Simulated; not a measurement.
Crystal: MnBr2.

```
Mn Br
1.0
     3.51316   -2.15364    0.00000
     3.51316    2.15364    0.00000
    -0.00692    0.00000    9.90858
Mn Br
2 4
Direct
  0.00000 0.00000 0.00000
  0.00000 0.00000 0.50000
  0.68790 0.68790 0.14445
  0.68790 0.68790 0.64445
  0.31210 0.31210 0.35555
  0.31210 0.31210 0.85555
```

The cell comes from a database or a generator and needn't be the stable form of this composition.

The cell isn't the ideal one: another cell of the same crystal, with 6 atoms.

Base run:

* Program: an electronic-structure code
* Functional: PBEsol
* Potentials or basis: built-in PAW
* Cutoff: 420 eV (not typed: the program's choice for these potentials)
* k mesh: 5 × 5 × 2
* Occupations: gaussian, width 0.05 eV
* Spin: collinear spin, antiferromagnetic start
* Starting moments: [4.0, -4.0, 0.0, 0.0, 0.0, 0.0] μB
* Hubbard terms: Mn d U = 4 eV

Its results: band gap on the k mesh 2.48 eV; pressure 0.1 GPa; net moment 0.00 μB per cell; site moments Mn +4.54, -4.54; Br +0.03, -0.03 μB; largest force 1.232 eV/Å.

Problem. The run is repeated on the same cell with these changes: functional from PBEsol to PBE; hubbard terms from Mn d U = 4 eV to Mn d U = 8 eV. What comes out?

Solution. Band gap on the k mesh 2.64 eV; pressure 4.2 GPa; net moment 0.00 μB per cell; site moments Mn +4.62, -4.62; Br +0.00, -0.00 μB; largest force 1.161 eV/Å.

Several settings changed at once, so the effect can't be laid on one alone.

Caveats: the magnetic or orbital state may not be the lowest; odd divisions of the mesh miss points on the zone boundary, where band edges often lie, so the gap on the mesh can be too wide; forces of over 1 eV/Å show positions far from the minimum, so gaps and moduli don't describe the material at rest; the PAW data sets come from PBE, with cores solved anew for the run's functional, which leaves a small shift of forces and pressure (some runs).

A k mesh can miss the band edges.

Wall-clock times with 6 atoms in the input: PBE+U single point, 4.5 s; PBEsol+U single point, 5.6 s. They ran on 2 threads of Intel Xeon Platinum 8488C (Sapphire Rapids). Launch command: `dft run input.yaml --threads 2 --pin off --max-ram 5632MiB --backend cpu --events-out ev --progress --plain --runs-dir out`. Each time covers all that its run computed. The hosts were shared, so the times are rough. The program was a development build.
